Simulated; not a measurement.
A plane-wave DFT run (scalar-relativistic PAW potentials unless the input names others): input and command.

```yaml
crystal:
  lattice:
    - [0.0, 2.5792016771, 2.5792016771]
    - [2.5792016771, 0.0, 2.5792016771]
    - [2.5792016771, 2.5792016771, 0.0]
  atoms:
    - { symbol: Xx, position: [0.0, 0.0, 0.0] }
    - { symbol: Au, position: [0.5, 0.5, 0.5] }
basis:
  ecutwfc: 420
kpoints:
  mp_grid: { grid: [18, 18, 18] }
hamiltonian:
  xc: pbe
scf:
  occupations: { method: gaussian, width: 0.1 }
  max_iter: 80
output:
  forces: true
  eigenvalues: true
  stress: true
relax:
  adjacent_minimum: "off"
  f_tol: 0.01
  max_steps: 80
  cell: { stress_tol: 0.05 }
```

```bash
dft run input.yaml --threads 1 --pin off --max-ram 2560MiB --backend cpu --events-out ev --progress --plain --runs-dir out
```

Q: What will the program do with this input?

A: The program refuses it, because of an unknown element (crystal.atoms[0].symbol: "Cu" → "Xx"). With the sound run's settings it is accepted.

Abridged log:
```
Error: YAML parse error: error: line 7 column 17: `Xx` is not an element symbol (H … Og, case-exact)
 --> <input>:7:17
  |
5 |     - [2.5792016771, 2.5792016771, 0.0]
6 |   atoms:
7 |     - { symbol: Xx, position: [0.0, 0.0, 0.0] }
  |                 ^ `Xx` is not an element symbol (H … Og, case-exact)
8 |     - { symbol: Au, position: [0.5, 0.5, 0.5] }
9 | basis:
  |
```